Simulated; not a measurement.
This input for BaZn in the CsCl-type structure was spoiled on purpose:

```yaml
crystal:
  lattice:
    - [4.0725017971, 0.0, 0.0]
    - [0.0, 4.0725017971, 0.0]
    - [0.0, 0.0, 4.0725017971]
  atoms:
    - { symbol: Ba, position: [0.0, 0.0, 0.0] }
    - { symbol: Zn, position: [0.5, 0.5, 0.5] }
basis:
  ecutwfc: 500
  ecutrho_ratio: 4
kpoints:
  mp_grid: { grid: [8, 8, 8] }
hamiltonian:
  xc: r2scan
  hubbard: { sites: [{ species: Zn, l: p, u_eff: 20.0 }] }
scf:
  occupations: { method: gaussian, width: 0.05 }
  max_iter: 75
output:
  forces: true
  stress: true
```

Launched as:
```sh
dft run input.yaml --threads 2 --pin off --max-ram 2662MiB --backend cpu --events-out ev --progress --plain --runs-dir out
```

What the program printed:

SCF trace (energy estimate counted from the last row):
```tsv
iteration	ΔE (eV)	density residual (eV)
1	-1.590	5.74e0
2	-0.777	2.07e0
3	-0.347	1.17e0
4	0.027	7.90e-2
5	2.3e-03	5.55e-3
6	1.5e-04	2.55e-4
7	3.0e-06	9.75e-6
8	0.000	3.68e-7
9	0.000	1.02e-8
```

```
SCF 1 converged in 9 iterations: F = -9282.628716 eV  dr2 = 1.02e-8
SCF converged after 9 iterations
Free energy (F): -9282.628716 eV
E sigma→0 (E₀):  -9282.625217 eV
Entropy (-TS):   -0.006997 eV (-3.499 meV/atom)
Fermi energy:    11.201393 eV
--- Forces (eV/Å), atoms counted from 1 ---
  atom   1  Ba     0.00000000     0.00000000     0.00000000
  atom   2  Zn     0.00000000     0.00000000     0.00000000
--- Stress (GPa, compression-positive) ---
       15.228489       0.000000       0.000000
        0.000000      15.228489       0.000000
        0.000000       0.000000      15.228489
  P = ⅓ Tr σ = 15.2285 GPa (152.285 kbar)
```

Question: What is wrong with it?

Answer: An enormous U. Against the sound input: hamiltonian.hubbard: {"sites": [{"species": "Zn", "l": "p", "u_eff": 20.0}]} (the cap on iterations is only a precaution).

The run converged all the same; its pressure of 15 GPa shows the fault against the sound run's. It ran for 4.3 s on 2 threads of Arm Neoverse V2, on a shared host, peak memory 0.5 GiB. The run before the change (r²SCAN, 500 eV, 8×8×8 mesh) gave:

| run | P (GPa) | gap on the mesh (eV) | cell moment (μB) | largest force component (eV/Å) |
| --- | --- | --- | --- | --- |
| sound | 0.0 | metal | – | 0.000 |
| spoiled | 15.2 | metal | – | 0.000 |

The cell came from substitution into a structure type; whether the compound takes it is for experiment to say.
